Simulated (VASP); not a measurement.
# Pb: relaxation of the cell

Pb, Fm-3m (no. 225), 1 atom in the cell. TPSS; PAW potentials Pb_d_GW (PBE set).

What the run is for: choice of potentials; Relaxation passes: 2.

## Input

INCAR.step1:
```
SYSTEM = Pb
METAGGA = TPSS
ISMEAR = 1
SIGMA = 0.1
LWAVE = .False.
LCHARG = .False.
NSW = 60
PREC = Accurate
LASPH = .True.
LREAL = .False.
ALGO = Normal
EDIFF = 1E-7
NELM = 120
GGA_COMPAT = .False.
IBRION = 2
ISIF = 3
EDIFFG = -0.005
NELMIN = 4
ENCUT = 550
LMIXTAU = .True.
```

INCAR.step3, as INCAR.step1 but for:
```
- NSW = 60
- IBRION = 2
- ISIF = 3
- EDIFFG = -0.005
- NELMIN = 4
+ ISIF = 2
```

KPOINTS:
```
k-points
0
Gamma
  11 11 11
```

POSCAR.step1:
```
Pb
1.0
    0.0000000000      2.4750200000      2.4750200000
    2.4750200000      0.0000000000      2.4750200000
    2.4750200000      2.4750200000      0.0000000000
Pb
1
Direct
    0.0000000000      0.0000000000      0.0000000000
```

Commands (each step's output is kept before the next begins):
```
cat potpaw_PBE.64/Pb_d_GW/POTCAR > POTCAR
cp INCAR.step1 INCAR
cp POSCAR.step1 POSCAR
mpirun -np 1 vasp_std > vasp.out
cp CONTCAR POSCAR
mpirun -np 1 vasp_std > vasp.out
cp CONTCAR POSCAR
cp INCAR.step3 INCAR
mpirun -np 1 vasp_std > vasp.out
```

## Result

- Volume (A^3): 30.737
- Pressure left (GPa): -0.01
- Ionic steps: 5
- SCF steps in all: 85

Ionic steps (each pass sets up its plane waves anew for its first cell):

| Pass | Step | Energy (eV) | Volume (A^3/atom) | Pressure (GPa) | SCF steps |
|---|---|---|---|---|---|
| 1 | 1 | -2.83340 | 30.3226 | 0.65 | 20 |
| 1 | 2 | -2.83405 | 30.8647 | -0.24 | 10 |
| 1 | 3 | -2.83417 | 30.7077 | -0.01 | 10 |
| 2 | 4 | -2.83461 | 30.7077 | 0.03 | 18 |
| 2 | 5 | -2.83461 | 30.7374 | -0.03 | 9 |

The volume after each pass is 30.7077, 30.7374 A^3/atom.

VASP 6.6.1 took 703 s on 1 core (AMD EPYC 7R43 (Zen 3)), a shared host.
